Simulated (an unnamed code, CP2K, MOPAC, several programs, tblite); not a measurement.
Energy against volume for CdS (NiAs type), at fixed shape and fractional coordinates, computed by several methods (PBE and r2SCAN, where shown, with plane waves in the unnamed code); the cell shown is that of r2SCAN. With free coordinates or axes held, a curve is too stiff, and on another method's shape its minimum isn't the method's own volume. Space group P6_3/mmc (No. 194), hexagonal; conventional cell a = 3.841 Å, c = 6.445 Å, 20.59 Å³ an atom. Around Cd lie 6 S at 2.74 Å; around S lie 6 Cd at 2.74 Å. Computed, not measured; no magnetism was allowed, and whether the structure is a known phase isn't checked. Energies count from each curve's lowest point; fits are third-order Birch-Murnaghan.

```
Cd S
1.0
     3.84104    0.00000    0.00000
    -1.92052    3.32644    0.00000
     0.00000    0.00000    6.44527
Cd S
2 2
Direct
  0.00000 0.00000 0.00000
  0.00000 0.00000 0.50000
  0.33333 0.66667 0.25000
  0.66667 0.33333 0.75000
```

GFN2-xTB (tblite), on the shape of the cell shown, as a cluster of 72 atoms at the zone centre:
```csv
V (Å³/atom),E (meV/atom)
18.117,123.95
19.353,56.40
20.588,13.53
21.823,0.00
23.058,8.27
```
This method gives a far smaller gap than DFT in a full basis, or none.
The points scatter about the fit by more than 0.3 meV an atom, so no fit is quoted.

PBE/SZV (CP2K), on the shape of the cell shown:
```
V (Å³/atom)  E (meV/atom)
     18.117        156.41
     19.353         45.23
     20.588          0.00
     21.823          0.61
     23.058         34.96
```
V₀ = 21.16 Å³ an atom and B₀ = 88 GPa.

PM7 (MOPAC), on the shape of the cell shown, as a cluster of 72 atoms at the zone centre:
```tsv
V (Å³/atom)	E (meV/atom)
18.117	712.65
19.353	351.93
20.588	138.33
21.823	30.55
23.058	0.00
```
V₀ = 23.05 Å³ an atom and B₀ = 135 GPa. The lowest point lies at an end of the range, so the fit is barely bracketed.

PBE/DZVP (CP2K), on the shape of the cell shown:
```
V (Å³/atom)  E (meV/atom)
     18.117        152.38
     19.353         52.76
     20.588          7.17
     21.823          0.00
     23.058         20.48
```
V₀ = 21.47 Å³ an atom and B₀ = 68 GPa.

light PBE (260 eV and a coarse mesh), on the shape of the cell shown:
```tsv
V (Å³/atom)	E (meV/atom)
18.941	54.15
19.764	22.63
20.588	0.57
21.411	0.23
22.235	0.00
23.058	26.63
```
The points scatter about the fit by more than 0.3 meV an atom, since at so low a cutoff the number of plane waves jumps with the volume, so no fit is quoted.

Spin-orbit coupling is left out.

Wall-clock times, where recorded: PBE single point in the unnamed code (6 runs, 4 atoms), 0.66 to 0.91 s each on 2 threads. They ran on Arm Neoverse V1. The hosts were shared, and the unnamed code was a development build.
